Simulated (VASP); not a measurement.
The system is InGaAs2.

```
In Ga As
1.0
     0.00000    5.86000    5.86000
     5.86000    0.00000    5.86000
     5.86000    5.86000    0.00000
In Ga As
4 4 8
Direct
  0.00000 0.00000 0.00000
  0.00000 0.50000 0.00000
  0.50000 0.00000 0.00000
  0.50000 0.50000 0.50000
  0.00000 0.00000 0.50000
  0.00000 0.50000 0.50000
  0.50000 0.00000 0.50000
  0.50000 0.50000 0.00000
  0.12500 0.12500 0.12500
  0.12500 0.12500 0.62500
  0.12500 0.62500 0.12500
  0.12500 0.62500 0.62500
  0.62500 0.12500 0.12500
  0.62500 0.12500 0.62500
  0.62500 0.62500 0.12500
  0.62500 0.62500 0.62500
```

The cell comes from a database or a generator and needn't be the stable form of this composition.

```yaml
Program: VASP 6.6.1
Task: relaxation of cell and atoms
Functional: LDA
Potentials_or_basis: VASP PAW LDA potentials, release 64 (In_d, Ga_d, As)
Cutoff: 520 eV
k_mesh: 4 × 4 × 4
Occupations: gaussian, width 0.03 eV
Spin: no spin polarisation
```

At the start: pressure -0.4 GPa; volume 25.15 Å³/atom.

Question: Where does the relaxation end?

Answer: Over 14 steps the energy falls by 34.4 meV/atom and the volume is 24.71 Å³/atom (-1.8 %); space group Ima2 (No. 46, to 0.05 Å).

The path:
| step | energy change (eV) | largest force (eV/Å) | pressure (GPa) | volume (Å³) |
| --- | --- | --- | --- | --- |
| 1 | 0.0000 | 1.3090 | -0.36 | 402.46 |
| 2 | -0.4301 | 0.6101 | -0.35 | 399.15 |
| 3 | -0.5399 | 0.2419 | -0.11 | 396.36 |
| 4 | -0.5401 | 0.2330 | -0.12 | 396.48 |
| 5 | -0.5488 | 0.0670 | 0.08 | 395.16 |
| 6 | -0.5492 | 0.0602 | 0.13 | 394.84 |
| 7 | -0.5500 | 0.0244 | 0.04 | 396.01 |
| 8 | -0.5499 | 0.0286 | -0.12 | 396.18 |
| 9 | -0.5500 | 0.0244 | -0.07 | 396.04 |
| 10 | -0.5502 | 0.0060 | 0.00 | 395.27 |
| 11 | -0.5503 | 0.0057 | 0.00 | 395.36 |
| 12 | -0.5503 | 0.0061 | 0.00 | 395.38 |
| 13 | -0.5503 | 0.0051 | 0.03 | 395.29 |
| 14 | -0.5503 | 0.0044 | 0.02 | 395.33 |

Final structure:
```cif
data_structure
_symmetry_space_group_name_H-M 'P 1'
_symmetry_Int_Tables_number 1
_cell_length_a 8.2349
_cell_length_b 8.2349
_cell_length_c 8.2485
_cell_angle_alpha 59.945
_cell_angle_beta 59.945
_cell_angle_gamma 60.040
_cell_volume 395.33
loop_
_atom_site_label
_atom_site_type_symbol
_atom_site_fract_x
_atom_site_fract_y
_atom_site_fract_z
_atom_site_occupancy
In1 In 0.99996 0.99996 0.99892 1
In2 In 0.00077 0.50077 0.99923 1
In3 In 0.50077 0.00077 0.99923 1
In4 In 0.49996 0.49996 0.50115 1
Ga1 Ga 0.99984 0.99984 0.50052 1
Ga2 Ga 0.00004 0.50004 0.49996 1
Ga3 Ga 0.50004 0.00004 0.49996 1
Ga4 Ga 0.49984 0.49984 0.99980 1
As1 As 0.11963 0.11963 0.14087 1
As2 As 0.12961 0.12961 0.61107 1
As3 As 0.13497 0.61516 0.13489 1
As4 As 0.11516 0.63497 0.61497 1
As5 As 0.61516 0.13497 0.13489 1
As6 As 0.63497 0.11516 0.61497 1
As7 As 0.61963 0.61963 0.11987 1
As8 As 0.62961 0.62961 0.62972 1
```

Cost: the LDA cell relaxation behind this (16 atoms in its input) took 1.7 h on one MPI rank of Intel Xeon 6975P-C (Granite Rapids). Launch command: `mpirun -np 1 vasp_std > vasp.out`. The host was shared, so the time is rough.
